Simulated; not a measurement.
input.yaml

```yaml
crystal:
  lattice:
    - [4.8765986085, 0.0, 0.0]
    - [-2.4382993043, 4.223258279, 0.0]
    - [0.0, 0.0, 3.0358943917]
  atoms:
    - { symbol: Zr, position: [1.0, 0.0, 0.0] }
    - { symbol: Zr, position: [0.3333333333, 0.6666666667, 0.5] }
    - { symbol: Zr, position: [0.6666666667, 0.3333333333, 0.5] }
hamiltonian:
  xc: rpbe
  pseudopotentials:
    kind: paw
    paw:
      Zr: "pseudopotentials/Zr.paw"
basis:
  ecutwfc: 420
  fft_grid_basis: typed
kpoints:
  mp_grid: { grid: [8, 8, 11], shift: [0, 0, 0] }
magnetization:
  spin_polarized: false
scf:
  occupations: { method: fermi_dirac, width: 0.1 }
  lower_state_search: "off"
output:
  stress: true
```

and its output:

```
Engine: dft, x86_64-unknown-linux-gnu
Pseudopotentials: kind: paw
Pseudopotential: Zr, paw, valence charge 12, recommended cutoff 420 eV (normal) 
Functional definition: RPBE
  parameter kappa = 0.804
  parameter beta = 0.06672455060314922
  exchange = rpbe_x(kappa = kappa, mu = beta*pi^2/3)
  correlation = pbe_c(beta = beta)
Crystal: 3 atoms, lattice volume = 62.525 Å³
Basis set: ecut = 420 eV, 1193 PW (Γ)
Bands: 22, of which v1, the nominal top of the filled ones, is band 18 counted from 1 (17 counted from 0)
Symmetry: 24 space group operations
Space group: P6/mmm (ITA 191), of the structure as read, at distance tolerance 4.0e-5 Å
k-points: 60 of 704
Non-local potential: Zr, projectors of the file, l = 0: 3, l = 1: 2, l = 2: 2, l = 3: 2
PAW form: soft (Blöchl's): semilocal exchange-correlation on the pseudo side does not see the compensation charge
PAW frozen core: Zr, regenerated for the run's functional, and the local potential with it (the file was generated under x = pbe(κ = 0.804, μ = 0.2195149727645171), c = pbe(β = 0.06672455060314922))
PAW one-centre angular grid: Zr, 590 points (default); XC on 64 Gauss nodes
Initial density: superposition of atomic densities (neutral atoms: chi_scale 0, normalization atom), corrected by the library's trained network
Initial wavefunctions: pseudopotential atomic-orbital guess
Functional: x = rpbe, c = pbe(β = 0.06672455060314922)
SCF iter   1: F=—  HF=-12571.707658 eV  |F-HF|=—  |Δ(HF+E_count)|=         —  Δρ=9.08e-3  dr2=1.33e-1  ethr=1.77e-3  ⟨swp⟩=4.1  Hψ=4736  notcnv=0
SCF iter   2: F=—  HF=-12571.699634 eV  |F-HF|=—  |Δ(HF+E_count)|=   8.02e-3  Δρ=6.50e-3  dr2=7.21e-2  ethr=3.71e-4  ⟨swp⟩=1.0  Hψ=1800  notcnv=0
SCF iter   3: F=—  HF=-12571.689774 eV  |F-HF|=—  |Δ(HF+E_count)|=   9.86e-3  Δρ=9.44e-4  dr2=3.15e-4  ethr=2.00e-4  ⟨swp⟩=2.0  Hψ=1734  notcnv=0
SCF iter   4: F=—  HF=-12571.689895 eV  |F-HF|=—  |Δ(HF+E_count)|=   1.20e-4  Δρ=3.04e-4  dr2=1.47e-4  ethr=8.76e-7  ⟨swp⟩=2.2  Hψ=2159  notcnv=0
SCF iter   5: F=—  HF=-12571.689873 eV  |F-HF|=—  |Δ(HF+E_count)|=   2.14e-5  Δρ=7.10e-5  dr2=3.00e-6  ethr=4.08e-7  ⟨swp⟩=2.1  Hψ=1699  notcnv=0
SCF iter   6: F=—  HF=-12571.689873 eV  |F-HF|=—  |Δ(HF+E_count)|=   7.30e-7  Δρ=1.41e-5  dr2=1.48e-7  ethr=8.32e-9  ⟨swp⟩=2.2  Hψ=2431  notcnv=0
SCF iter   7: F=-12571.689873 eV  HF=-12571.689873 eV  |F-HF|=8.15e-10  |Δ(HF+E_count)|=   8.61e-9  Δρ=3.40e-6  dr2=3.37e-9  ethr=2.78e-10  ⟨swp⟩=3.5  Hψ=3821  notcnv=0
SCF 1 converged in 7 iterations: F = -12571.689873 eV  dr2 = 3.37e-9
SCF converged after 7 iterations
Free energy (F): -12571.689873 eV
Harris-Foulkes:  -12571.689873 eV  (|F-HF|=8.15e-10)
Internal energy: -12571.598665 eV  (E = F + TS)
E sigma→0 (E₀):  -12571.644269 eV
Entropy (-TS):   -0.091207 eV (-30.402 meV/atom)
Fermi energy:    15.797420 eV
--- Per-component energies (eV) ---
  E_band       = -218.587633
  E_kinetic    = 1008.193003
  E_local      = -1730.731698  (includes V_loc(G=0)·N_el)
  E_nonlocal   = 240.503859
  E_hartree    = 540.417707
  E_xc         = -488.831371
  E_vxc        = -576.955801  (∫ρ·V_xc dr)
  E_paw        = -8882.720434  (= ΣΔE_a)
  E_vpaw       = -240.433443  (= ΣTr[D̂ρ^β])
  E_aug_tail   = 0.000076  (compensation charges beyond the density's cutoff)
  E_ewald      = -3258.196924
  E_core_change = -0.232882  (= ΣΔE_core)
  E_smearing   = -0.091207  (= −TS)
  E_closure    = 0.000000  (closes the sum)
  Σ components = -12571.689873   (vs F -12571.689873, Δ=0.00e0)
--- Stress (GPa, compression-positive) ---
       14.305905       0.000000      -0.000000
       -0.000000      14.305905       0.000000
       -0.000000       0.000000      14.558736
  P = ⅓ Tr σ = 14.3902 GPa (143.902 kbar)
```

Cost: the RPBE equation of state behind this (3 atoms in its input) took 1.6 s of wall time on 2 threads of Intel Xeon Platinum 8488C (Sapphire Rapids). The host was shared, so the time is rough. The program was a development build.
